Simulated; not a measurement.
## CdI2-type ZrSe2

Method: r²SCAN, scalar-relativistic; no spin polarisation; PAW, 500 eV, 10×10×6 k-mesh, Gaussian smearing of 0.05 eV. The datasets are the program's generated set soft_2.

```xyz
3
Lattice="3.8088 0.0000 0.0000 -1.9044 3.2985 0.0000 0.0000 0.0000 6.3971" Properties=species:S:1:pos:R:3 pbc="T T T"
Zr    0.0000    0.0000    0.0000
Se    0.0000    2.1990    1.5624
Se    1.9044    1.0995    4.8347
```

The compound is reported in the structure type of the start.

The run above is the reference. The same cell was run again with other input settings; several of them aren't fit for production, so the rows show the settings' effect and aren't properties of the material.

```tsv
keys changed	outcome	ΔE (meV/atom)	P (GPa)	gap on the mesh (eV)	cell moment (μB)	largest force component (eV/Å)	SCF iterations	rough core-seconds	new warnings
none (reference)	converged	0.0	0.0	0.76	–	0.004	–	–	–
hamiltonian.xc: "r2scan" → "rpbe"; basis.ecutwfc: 500 → "36.7 Ry"	converged	–	2.5	0.49	–	0.208	7	4	–
hamiltonian.xc: "r2scan" → "revpbe"; scf.algorithm: "direct_min"; hamiltonian.dispersion: "d4"	converged	–	-1.3	0.47	–	0.182	6	12	–
kpoints.mp_grid.grid: [10, 10, 6] → [12, 12, 8]; scf.eigensolver.kind: "davidson"; basis.precision: "f64"	converged	-0.1	0.0	0.76	–	0.003	8	11	–
scf.occupations.width: 0.05 → 0.025; hamiltonian.pseudopotentials: {"kind": "paw", "source": "jth"}	converged	–	-0.1	0.75	–	0.010	8	3	cutoff below recommended; radial quadrature taken
kpoints.mp_grid.grid: [10, 10, 6] → [12, 12, 8]	converged	-0.1	0.0	0.76	–	0.003	7	9	–
scf.occupations.method: "gaussian" → "methfessel_paxton"	converged	0.0	0.0	0.76	–	0.004	7	5	–
accuracy: "high"	converged	0.0	0.0	0.76	–	0.004	10	7	–
```

ΔE is the energy with the smearing extrapolated to zero. It is left out where the change alters the Hamiltonian or the spin treatment. The varied runs start from atomic densities (corrected by the program's trained start where that serves), with the default search for lower states unless a row changes it.

What happens with these changes: accuracy: "medium"; hamiltonian.hubbard: {"sites": [{"species": "Zr", "l": "d", "u_eff": 3.0}], "double_counting": "amf"}?

outcome converged, P (GPa) 0.5, gap on the mesh (eV) 1.01, largest force component (eV/Å) 0.006, SCF iterations 9, rough core-seconds 9.

Other pseudopotential files need their own cutoff; where it is too low, pressure and moments show the cutoff and not the files.

The pair part of a dispersion correction pulls inward (a three-body part mostly pushes out), and in metals and ionic crystals with large ions it often overbinds.

1 further run (cut off, refused for memory, with changed atoms or starts, or in doubt) is left out.

At this volume the pressure is 0.03 GPa.

Of the reference: Kohn–Sham gaps of semilocal functionals lie under measured ones, often by a third or more. The structure is built of weakly bound layers, and this functional has no dispersion term, so their spacing and all that hangs on it (volume, the soft elastic constants, low modes, dielectric constants) are poorly given.

Hardware for the timed runs behind this: 4 threads of AMD EPYC 9R45 (Zen 5). The hosts were shared, and the program was a development build.
